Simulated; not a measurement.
# Structures of In$_{3}$H: which is lowest?

Plane-wave DFT with scalar-relativistic PAW potentials, cutoff 420 eV, Γ-centred meshes chosen by cell and gap, Gaussian smearing with energies taken to zero width. Every cell was relaxed (cell and atoms) in a run of its own, within the symmetry of its start. Functional: PBE.

Relaxed structures (starts from databases or built by putting these elements on another compound's sites):
A. Pm-3m, 4 atoms in the computed cell, a = 4.504 Å; sites (symmetry × multiplicity) In 4/mm.m × 3, H m-3m × 1; start: built
B. Pm-3n, 8 atoms in the computed cell, a = 5.769 Å; sites (symmetry × multiplicity) In -4m.2 × 6, H m-3. × 2; start: built
C. I4/mmm, 4 atoms in the computed cell, a = 4.966 Å, c = 7.226 Å; sites (symmetry × multiplicity) In -4m2 × 4 + 4/mmm × 2, H 4/mmm × 2; start: built

Task: Rank them by energy. Could pressure change the order?

Result:
```tsv
structure	group	E − E(lowest) (meV/atom)	V (Å³/atom)	gap on mesh (eV)
C	I4/mmm	0.0	22.27	0.00
A	Pm-3m	39	22.85	0.00
B	Pm-3n	55	24.00	0.00
```

C is lowest, 39 meV/atom under A. The lowest is also the densest of these, so pressure wouldn't bring one of the others in at first order. Other structures may lie lower than all of these, and vibrations aren't counted.

Timing: 3 timed runs behind this (PBE cell relaxation; inputs of 4 to 8 atoms) took 22 s to 6 min of wall time each, on one thread of Arm Neoverse V1. Launch command: `dft run input.yaml --threads 1 --pin off --max-ram 2560MiB --backend cpu --events-out ev --progress --plain --runs-dir out`. The hosts were shared with other jobs. The program was a development build.
